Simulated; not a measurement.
**RuF3 (ReO3 type): a single-point run**

Wanted: a converged single-point run for RuF3 (ReO3 type), and a check of what comes out. The structure is shown as the input types it.

Method: Kohn-Sham DFT, with the functional, basis and potentials that each input names (as first typed).

1 further run of the same task is left out (it didn't finish). Runs told in other sessions of the task aren't counted.

### Step 1. The system as given

The structure is cubic, space group Pm-3m (No. 221). The conventional cell has a = 4.028 Å, b = 4.028 Å, c = 4.028 Å, α = 90.00°, β = 90.00°, γ = 90.00°. Ru (site symmetry m-3m) has 6 F at 2.01 Å in its first shell of neighbours. Around F (site symmetry 4/mmm) lie 2 Ru at 2.01 Å.

Structure file:

```xyz
4
Lattice="4.0278 0.0000 0.0000 0.0000 4.0278 0.0000 0.0000 0.0000 4.0278" Properties=species:S:1:pos:R:3 pbc="T T T"
Ru    0.0000    0.0000    0.0000
F     2.0139    0.0000    0.0000
F     0.0000    0.0000    2.0139
F     0.0000    2.0139    0.0000
```

### Step 2. Running it

Input file input.yaml:

```yaml
crystal:
  lattice:
    - [4.0277621223, 0.0, 0.0]
    - [0.0, 4.0277621223, 0.0]
    - [0.0, 0.0, 4.0277621223]
  atoms:
    - { symbol: Ru, position: [0.0, 0.0, 0.0], spin: 1.0 }
    - { symbol: F, position: [0.5, 0.0, 0.0] }
    - { symbol: F, position: [0.0, 0.0, 0.5] }
    - { symbol: F, position: [0.0, 0.5, 0.0] }
basis:
  ecutwfc: 420
  ecutrho_ratio: 4
kpoints:
  mp_grid: { grid: [8, 8, 8] }
hamiltonian:
  xc: pbe
  hubbard: { sites: [{ species: Ru, l: d, u_eff: 20.0 }] }
scf:
  occupations: { method: gaussian, width: 0.05 }
  max_iter: 75
output:
  forces: true
  stress: true
magnetization:
  spin_polarized: true
```

Launch:

```bash
$ dft run input.yaml --threads 2 --pin off --max-ram 2662MiB --backend cpu --events-out ev --progress --plain --runs-dir out
```

Q: Will this input give a usable result? If not, why, and what should change?

The program finished normally. It gives a pressure of 30 GPa, which is large; a structure far from rest gives such values too, whatever the setting.

Look at the input: hamiltonian.hubbard.sites is [{species: Ru, l: d, u_eff: 20.0}]. The U is far outside the few eV that correlated shells need; it reshapes the shell's occupations.

To check: delete hamiltonian.hubbard.sites.

Cost: of two timed runs behind this (inputs of 4 atoms), the shorter took 5.1 s of wall time and the longer 10 s, on 2 threads of Arm Neoverse V2. Among them: PBE single point, 10 s. The hosts were shared with other jobs. The program was a development build.
